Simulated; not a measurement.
A trial cell of In₂Se₃, before relaxation:

```cif
data_structure
_symmetry_space_group_name_H-M 'Pmmm'
_symmetry_Int_Tables_number 47
_cell_length_a 3.8899
_cell_length_b 5.3871
_cell_length_c 6.5854
_cell_angle_alpha 90.000
_cell_angle_beta 90.000
_cell_angle_gamma 90.000
_cell_volume 138.00
loop_
_atom_site_label
_atom_site_type_symbol
_atom_site_symmetry_multiplicity
_atom_site_Wyckoff_symbol
_atom_site_fract_x
_atom_site_fract_y
_atom_site_fract_z
_atom_site_occupancy
In1 In 1 d 0.50000 0.00000 0.50000 1
In2 In 1 c 0.00000 0.00000 0.50000 1
Se1 Se 2 s 0.50000 0.00000 0.20185 1
Se2 Se 1 a 0.00000 0.00000 0.00000 1
```

These are results of an electronic-structure code, DFT PBE, scalar-relativistic, plane waves, PAW, not measurements. Cutoff 420 eV, Gaussian smearing, Γ-centred meshes. Cell and atoms relax first on a coarse mesh and then on a finer one. In between, the cell is made exact in the group found at 0.06 Å. In metals the finer mesh still leaves noise of several meV/atom or more. The steps can't lower the symmetry of their start. No spin polarisation.

A guess keeps its type if space group and coordination stay and the shape of the cell changes little (axis ratios within about 15 %, angles within 6°); the volume may change.

Task: Does this structure survive the relaxation?

Result: It doesn't keep its type. The symmetry stays Pmmm (No. 47). The volume per atom grows by 1.9 %, from 27.6 to 28.1 Å³. The shortest distance goes from 1.94 Å (In–In) to 2.73 Å (In–Se). Counting neighbours within 15 % of an atom's shortest distance, the start has In 2/4, Se 1/4 and the end In 4/6, Se 2/4. In detail, at the end around In on its first site lie 2 Se at 2.73 Å and 4 In at 2.85–2.97 Å; In on its second site has 4 In at 2.85–2.97 Å; around Se on a site of symmetry mm2 lie 1 In at 2.73 Å, 3 Se at 2.85–2.86 Å and 2 Se at 3.29 Å; 1 more site not described.

```
In Se
1.0
     2.84680    0.00000    0.00000
     0.00000    5.93597    0.00000
     0.00000    0.00000    8.31784
In Se
2 3
Direct
  0.00000 0.50000 0.50000
  0.00000 0.00000 0.50000
  0.00000 0.50000 0.17204
  0.00000 0.50000 0.82796
  0.00000 0.00000 0.00000
```

The last run used a 14×6×6 mesh (in the run's order of axes) for its 5-atom cell and Gaussian smearing of 0.10 eV. The cell is a metal run without spin; a magnetic state may lie lower. A structure relaxed within its symmetry needn't be a true minimum. Another cell of In2Se3 relaxed alike, in P6/mmm, lies 201 meV/atom lower, so this cell isn't the stable form at this level.

In counts of neighbours, a slash parts the counts of unlike sites.

Wall time of the runs with 5 atoms in the input, where recorded: PBE single point, 7.4 s; PBE cell relaxation (4 runs), 53 s to 3.7 min each. They ran on one thread of AMD EPYC 7R13 (Zen 3). Launch command: `dft run input.yaml --threads 1 --pin off --max-ram 2560MiB --backend cpu --events-out ev --progress --plain --runs-dir out`. Each time covers all that its run computed. The hosts were shared with other jobs. The program was a development build.
